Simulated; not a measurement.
## rocksalt-structured LaP

Level of theory: DFT, HSE06, scalar-relativistic, no spin polarisation; plane waves to 420 eV with PAW datasets, Γ-centred 6×6×6 mesh, 0.05 eV Gaussian smearing; PAW files: the program's generated set soft_2.

```yaml
crystal:
  lattice:
    - [0.00000, 3.02249, 3.02249]
    - [3.02249, 0.00000, 3.02249]
    - [3.02249, 3.02249, 0.00000]
  atoms:
    - { symbol: La, position: [0.50000, 0.50000, 0.50000] }
    - { symbol: P, position: [0.00000, 0.00000, 0.00000] }
```

The start was a prototype's sites filled with these elements; the Crystallography Open Database holds the compound in this structure.

The volume is at zero pressure for this level.

The cell has space group Fm-3m (read at 0.01 Å). In it the stress is 0.20, 0.20, 0.20, 0.00, 0.00, 0.00 GPa and the largest force component 0.000 eV/Å. Each change below starts from this cell, without further relaxation. Stress is in GPa, positive in compression, in the order xx, yy, zz, yz, xz, xy; energies are counted from the cell above.

Question: What happens when atom 2 (P) is moved by 0.08 Å along z?

Answer: The energy changes by 5.7 meV per cell, and the force on it along the shift is -0.172 eV/Å (−F/u = 2.15 eV/Å²). Stress: 0.06, 0.06, 0.56, 0.00, 0.00, 0.00. The gap on the mesh goes from 0.11 eV (close to the smearing width) to 0.15 eV.
```tsv
atom	Fx (eV/Å)	Fy	Fz
La1	0.000	0.000	0.172
P2	0.000	0.000	-0.172
```
In a harmonic crystal the energy would rise by −½F·u = ½ × 2.15 × 0.08² eV = 6.9 meV, close to the run's value; the rest is anharmonic or numerical.

Question: What stress follows from an engineering strain of 1 % in yz, atoms carried along?

Answer: 0.20, 0.20, 0.20, -0.39, 0.00, 0.00 GPa; the energy changes by 0.7 meV per cell. The gap on the mesh goes from 0.11 eV (close to the smearing width) to 0.09 eV (close to the smearing width).
The change of the stress over the strain gives a clamped-atom stiffness of about 39 GPa for this component.

These numbers lack spin–orbit coupling. Pressures of hybrids are less tightly converged.

Timing: 3 timed runs behind this (HSE06 single point; inputs of 2 atoms) took 24 s to 1.9 min of wall time each, on 4 threads of Arm Neoverse V1. Launch command: `dft run input.yaml --threads 4 --pin off --max-ram 8192MiB --backend cpu --events-out ev --progress --plain --runs-dir out`. The hosts were shared, and the program was a development build.
